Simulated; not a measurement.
**Relaxing iodine (I2 molecule)**

These are results of DFT, PBEsol, plane waves (420 eV) with PAW, scalar-relativistic, not measurements. The PAW files were generated under PBE, with cores re-solved for the functional.

k-point mesh 1×1×1, Fermi-Dirac smearing 0.01 eV, no spin polarisation. The box is fixed.

Starting structure:

```yaml
crystal:
  lattice:
    - [12.0, 0.0, 0.0]
    - [0.0, 12.3, 0.0]
    - [0.0, 0.0, 12.6]
  atoms:
    - { symbol: I, position: [0.5, 0.5, 0.3936507937] }
    - { symbol: I, position: [0.5, 0.5, 0.6063492063] }
hamiltonian:
  xc: pbesol
  pseudopotentials:
    kind: paw
    paw:
      I: "pseudopotentials/I.paw"
basis:
  ecutwfc: 420
  fft_grid_basis: typed
kpoints:
  mp_grid: { grid: [1, 1, 1], shift: [0, 0, 0] }
magnetization:
  spin_polarized: false
scf:
  occupations: { method: fermi_dirac, width: 0.01 }
relax:
  max_steps: 60
  f_tol: 0.01
output:
  write_density: true
  write_potential: true
  elf: true
  volumetric_format: npy
```

Question: What is the relaxed bond length?

Answer: 2.659 Å (start 2.680 Å).

Timing: the PBEsol relaxation behind this (2 atoms in its input) took 7.5 s (wall time) on 2 threads of AMD EPYC 9R45 (Zen 5). The host was shared, and the program was a development build.
